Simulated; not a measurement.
Input

```yaml
crystal:
  lattice:
    - [4.6116459502, 0.0, 0.0]
    - [-2.3058229751, 3.9938025462, 0.0]
    - [0.0, 0.0, 2.8551315447]
  atoms:
    - { symbol: Al, position: [1.0, 0.0, 0.0] }
    - { symbol: Al, position: [0.3333333333, 0.6666666667, 0.5] }
    - { symbol: Al, position: [0.6666666667, 0.3333333333, 0.5] }
hamiltonian:
  xc: rpbe
  pseudopotentials:
    kind: paw
    paw:
      Al: "pseudopotentials/Al.paw"
basis:
  ecutwfc: 420
  fft_grid_basis: typed
kpoints:
  mp_grid: { grid: [11, 11, 15], shift: [0, 0, 0] }
magnetization:
  spin_polarized: false
scf:
  occupations: { method: fermi_dirac, width: 0.1 }
```

and its output:

```
Engine: dft, x86_64-unknown-linux-gnu
Pseudopotentials: kind: paw
Pseudopotential: Al, paw, valence charge 3, recommended cutoff 420 eV (normal) 
Functional definition: RPBE
  parameter kappa = 0.804
  parameter beta = 0.06672455060314922
  exchange = rpbe_x(kappa = kappa, mu = beta*pi^2/3)
  correlation = pbe_c(beta = beta)
Crystal: 3 atoms, lattice volume = 52.586 Å³
Basis set: ecut = 420 eV, 1011 PW (Γ)
Bands: 9, of which v1, the nominal top of the filled ones, is band 5 counted from 1 (4 counted from 0)
Symmetry: 24 space group operations
Space group: P6/mmm (ITA 191), of the structure as read, at distance tolerance 3.7e-5 Å
k-points: 128 of 1815
Non-local potential: Al, projectors of the file, l = 0: 2, l = 1: 2, l = 2: 1
PAW form: soft (Blöchl's): semilocal exchange-correlation on the pseudo side does not see the compensation charge
PAW frozen core: Al, regenerated for the run's functional, and the local potential with it (the file was generated under x = pbe(κ = 0.804, μ = 0.2195149727645171), c = pbe(β = 0.06672455060314922))
PAW one-centre angular grid: Al, 110 points (default); XC on 64 Gauss nodes
Initial density: superposition of atomic densities (neutral atoms: chi_scale 0, normalization atom), corrected by the library's trained network
Initial wavefunctions: pseudopotential atomic-orbital guess
Functional: x = rpbe, c = pbe(β = 0.06672455060314922)
SCF iter   1: F=—  HF=-1621.012373 eV  |F-HF|=—  |Δ(HF+E_count)|=         —  Δρ=2.60e-3  dr2=4.04e-3  ethr=1.77e-3  ⟨swp⟩=5.7  Hψ=9143  notcnv=0
SCF iter   2: F=—  HF=-1621.011571 eV  |F-HF|=—  |Δ(HF+E_count)|=   8.03e-4  Δρ=1.65e-3  dr2=1.67e-3  ethr=4.49e-5  ⟨swp⟩=1.0  Hψ=2181  notcnv=0
SCF iter   3: F=—  HF=-1621.011065 eV  |F-HF|=—  |Δ(HF+E_count)|=   5.05e-4  Δρ=1.16e-4  dr2=1.80e-5  ethr=1.85e-5  ⟨swp⟩=2.0  Hψ=1665  notcnv=0
SCF iter   4: F=—  HF=-1621.011061 eV  |F-HF|=—  |Δ(HF+E_count)|=   4.72e-6  Δρ=9.13e-5  dr2=1.49e-5  ethr=2.00e-7  ⟨swp⟩=2.0  Hψ=1685  notcnv=0
iter 5 did not close the SCF: its close was put off for the readings that it lacked (scf_convergence_deferred on its scf_iter line)
SCF iter   5: F=-1621.011056 eV  HF=-1621.011056 eV  |F-HF|=1.58e-8  |Δ(HF+E_count)|=   4.97e-6  Δρ=6.18e-6  dr2=3.21e-8  ethr=1.66e-7  ⟨swp⟩=2.3  Hψ=1675  notcnv=0
SCF iter   6: F=-1621.011056 eV  HF=-1621.011056 eV  |F-HF|=3.07e-9  |Δ(HF+E_count)|=   6.02e-9  Δρ=1.98e-6  dr2=4.53e-9  ethr=3.56e-10  ⟨swp⟩=1.0  Hψ=3080  notcnv=0
SCF 1 converged in 6 iterations: F = -1621.011056 eV  dr2 = 4.53e-9
SCF converged after 6 iterations
Free energy (F): -1621.011056 eV
Harris-Foulkes:  -1621.011056 eV  (|F-HF|=3.07e-9)
Internal energy: -1620.969125 eV  (E = F + TS)
E sigma→0 (E₀):  -1620.990090 eV
Entropy (-TS):   -0.041931 eV (-13.977 meV/atom)
Fermi energy:    7.392972 eV
--- Per-component energies (eV) ---
  E_band       = 28.517640
  E_kinetic    = 65.754443
  E_local      = 26.965856  (includes V_loc(G=0)·N_el)
  E_nonlocal   = 30.284146
  E_hartree    = 0.341221
  E_xc         = -118.430757
  E_vxc        = -85.043058  (∫ρ·V_xc dr)
  E_paw        = -1410.081032  (= ΣΔE_a)
  E_vpaw       = -10.126176  (= ΣTr[D̂ρ^β])
  E_aug_tail   = -0.000004  (compensation charges beyond the density's cutoff)
  E_ewald      = -215.751214
  E_core_change = -0.051784  (= ΣΔE_core)
  E_smearing   = -0.041931  (= −TS)
  E_closure    = 0.000000  (closes the sum)
  Σ components = -1621.011056   (vs F -1621.011056, Δ=0.00e0)
```

Cost: the run behind this (3 atoms in its input) needed 1.5 s on 2 threads of Intel Xeon Platinum 8375C (Ice Lake). The host was shared with other jobs. The program was a development build.
